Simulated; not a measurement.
# SiMo5: a bulk modulus from differences

The cell was found from a proposed guess, not taken from experiment.

The calculation used DFT PBE, scalar-relativistic, plane waves, PAW. Settings of the last relaxation (6-atom cell): 420 eV, 12×12×6 k points, Gaussian smearing of 0.10 eV, no spin polarisation.

```cif
data_structure
_symmetry_space_group_name_H-M 'P-3m1'
_symmetry_Int_Tables_number 164
_cell_length_a 4.4266
_cell_length_b 4.4266
_cell_length_c 5.3659
_cell_angle_alpha 90.000
_cell_angle_beta 90.000
_cell_angle_gamma 120.000
_cell_volume 91.06
loop_
_atom_site_label
_atom_site_type_symbol
_atom_site_symmetry_multiplicity
_atom_site_Wyckoff_symbol
_atom_site_fract_x
_atom_site_fract_y
_atom_site_fract_z
_atom_site_occupancy
Si1 Si 1 a 0.00000 0.00000 0.00000 1
Mo1 Mo 2 d 0.66667 0.33333 0.83102 1
Mo2 Mo 2 d 0.33333 0.66667 0.67147 1
Mo3 Mo 1 b 0.00000 0.00000 0.50000 1
```

The cell was set to several volumes, with shape and atoms relaxed at each where symmetry leaves them free. Pressure is positive in compression, and energies count from the lowest row. No row has a gap on its mesh.

| row | V (Å³/atom) | P (GPa) | ΔE (meV/atom) |
| --- | --- | --- | --- |
| 1 | 13.355 | 41.13 | 209.4 |
| 2 | 13.811 | 28.33 | 111.2 |
| 3 | 14.266 | ? | ? |
| 4 | 14.721 | 8.01 | 11.0 |
| 5 | 15.176 | 0.00 | 0.0 |
| 6 | 15.632 | -6.84 | 10.0 |
| 7 | 16.087 | -12.67 | 38.0 |
| 8 | 16.694 | -19.10 | 98.7 |

Task: Find B = −V·ΔP/ΔV from rows 4 and 6 and from rows 1 and 2, and from the two its slope B′ and its value B0 at zero pressure.

Result: Rows 4 and 6 give −(14.721 + 15.632)/2 × (-6.84 − (8.01))/(15.632 − 14.721) = 247.4 GPa at a mean pressure of 0.58 GPa. Rows 1 and 2 give −(13.355 + 13.811)/2 × (28.33 − (41.13))/(13.811 − 13.355) = 381.3 GPa at a mean pressure of 34.73 GPa. So B′ = (381.3 − 247.4)/(34.73 − (0.58)) = 3.92 and B0 = 247.4 − 3.92 × (0.58) = 245.1 GPa. A third-order Birch–Murnaghan fit to all the energies gives B0 = 246.0 GPa and B′ = 4.2.

Task: Estimate the pressure and energy of row 3.

Result: From row 5, V0 = 15.176 × (1 + (0.00)/245.1) = 15.176 Å³/atom. Murnaghan's form P = (B0/B′)·[(V0/V)^B′ − 1] gives (245.1/3.92) × [(15.176/14.266)^3.92 − 1] = 17.15 GPa; the computed pressure is 17.37 GPa, so the estimate is off by -0.22 GPa. The work of compression from row 4, with the mean of the two pressures, gives ΔE = 11.0 + (17.15 + 8.01)/2 × (14.721 − 14.266)/160.2 × 1000 = 46.7 meV/atom (1 eV/Å³ = 160.2 GPa); the computed value is 46.7 meV/atom.

All volumes keep the k mesh of the relaxed cell. A later test with randomly moved atoms came back to the same energy, though modes that don't fit the test's cell weren't probed.

Wall times with 6 atoms in the input, where recorded: PBE cell relaxation (2 runs), 15 s to 2.4 min each; PBE fixed-volume relaxation (7 runs), 72 to 98 s each. They ran on one thread of Intel Xeon at 2.7 GHz. Launch command: `dft run input.yaml --threads 1 --pin off --max-ram 2560MiB --backend cpu --events-out ev --progress --plain --runs-dir out`. This isn't a like-for-like benchmark. The hosts were shared, so the times are rough. The program was a development build.
